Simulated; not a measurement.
**In₂GaAs₃: competing structures**

Level of theory: DFT PBE, scalar-relativistic, plane waves, PAW. Settings: cutoff 420 eV, Γ-centred meshes spaced at most about 0.3 Å⁻¹, and about 0.25 Å⁻¹ or finer for metals (2π included), Gaussian smearing. No spin polarisation.

Energies over the elements count from the elements' standard structures at the same level, with no fitted energy shifts.

Temperature and zero-point effects are left out. The comparison covers the computed candidates alone. The k mesh leaves some 4 meV/atom of noise in the energy of each metallic cell. Weakly bound directions are ill-defined at this level, which has no dispersion term (P-62m), and this can change margins and order among such cells. The zero gap of Imm2, Cmc2_1, I-4m2, P3m1 at 27.6 Å³/atom, P6_3mc may come from the functional, which often closes small gaps. The reference form of As is held partly by dispersion forces, which this level lacks.

Invented guesses and database cells were relaxed alike, and ends that match in structure were merged. ΔE counts from the first row. Coordination counts As atoms around Ga and In (those within 1.25 times the shortest such distance or 1.15 times the sum of covalent radii; a plus sign parts nearer from farther groups; the shortest distance is added where it is long for a bond). The ends were matched against large subsets of the Crystallography Open Database and the Materials Project, so a missing match doesn't prove that a structure is unreported.

```csv
#,reached from,type and space group,atoms,Å³/atom,coordination,ΔE (meV/atom),gap on mesh (eV),in databases,checks
1,a cell proposed by chemical analogy,Imm2 (No. 44),6,27.5,"In 4, Ga 4",0,0.00,no match,-
2,a cell proposed by chemical analogy,Cmc2_1 (No. 36),12,27.5,"In 4, Ga 4",4,0.00,no match,-
3,a Materials Project cell,I-4m2 (No. 119),6,27.6,"In 4, Ga 4",7,0.00,Materials Project,-
4,In and Ga ordered on zinc blende sites,P3m1 (No. 156),6,27.6,"In 4, Ga 4",14,0.00,no match,"phonons real on a 2×2×1 q mesh, imaginary between its points (to 7i cm⁻¹, which can come from the interpolation)"
5,In and Ga ordered on wurtzite sites,P3m1 (No. 156),12,27.6,"In 4, Ga 4",24,0.00,no match,-
6,In and Ga ordered on wurtzite sites,P6_3mc (No. 186),12,27.6,"In 4, Ga 4",24,0.00,no match,-
7,random cell,R-3m (No. 166),6,25.7,"In 3, Ga 6 from 2.9 Å",471,0.00,no match,-
8,random cell,P-6m2 (No. 187),6,30.2,"In 3+3, Ga 6+6 from 4.2 Å",611,0.00,no match,-
9,random cell,P-62m (No. 189),6,42.3,"In 3+3 from 3.7 Å, Ga 3",769,0.00,no match,-
```

The first two are tied within the noise. The first: Space group Imm2 (No. 44), orthorhombic, a = 4.263 Å, b = 12.801 Å, c = 6.052 Å. In is surrounded by 4 As at 2.66–2.68 Å; Ga is surrounded by 4 As at 2.49–2.54 Å; around As on a site of symmetry m lie 1 Ga at 2.49 Å and 3 In at 2.66–2.68 Å; As on a site of symmetry mm2 has 2 Ga at 2.54 Å and 2 In at 2.68 Å. Its energy over the elements is −0.27 eV/atom. A negative formation energy is needed for stability but isn't enough: competing phases decide. It is an invented cell; the lowest one relaxed from a database has In and Ga ordered on zinc blende sites, space group I-4m2 (No. 119) and lies 7 meV/atom higher.

```xyz
6
Lattice="-2.1315 6.4006 3.0258 2.1315 -6.4006 3.0258 2.1315 6.4006 -3.0258" Properties=species:S:1:pos:R:3 pbc="T T T"
In    0.0000    8.5001    0.0004
In    0.0000    4.3012    0.0004
Ga    0.0000    0.0000    6.0419
As    2.1315    4.3590    1.5914
As    0.0000    2.0416    4.6173
As    2.1315    0.0000    1.3650
```

The second: Space group Cmc2_1 (No. 36), orthorhombic, a = 12.775 Å, b = 7.378 Å, c = 6.997 Å. In is surrounded by 4 As at 2.67–2.68 Å; Ga has 4 As at 2.49–2.52 Å; As on a site of symmetry m has 2 Ga at 2.49–2.52 Å and 2 In at 2.68 Å; As on a site of symmetry 1 is surrounded by 1 Ga at 2.49 Å and 3 In at 2.67–2.68 Å. Counting As atoms around Ga and In, the first and the second both have In 4, Ga 4. Cells relaxed within their symmetry can be saddle points.

```
In Ga As
1.0
     6.38753   -3.68890    0.00000
     6.38753    3.68890    0.00000
     0.00000    0.00000    6.99660
In Ga As
4 2 6
Cartesian
  4.2937 -1.2471 3.4942
  8.4814 1.2471 6.9925
  8.4814 -1.2471 3.4942
  4.2937 1.2471 6.9925
  6.3875 2.5023 3.5051
  6.3875 -2.5023 0.0068
  6.3875 2.5843 0.9904
  4.3666 -1.2968 0.8173
  8.4085 1.2968 4.3156
  6.3875 -2.5843 4.4887
  8.4085 -1.2968 0.8173
  4.3666 1.2968 4.3156
```

Some candidate types were left out of the draw beforehand, so a known form may be missing.
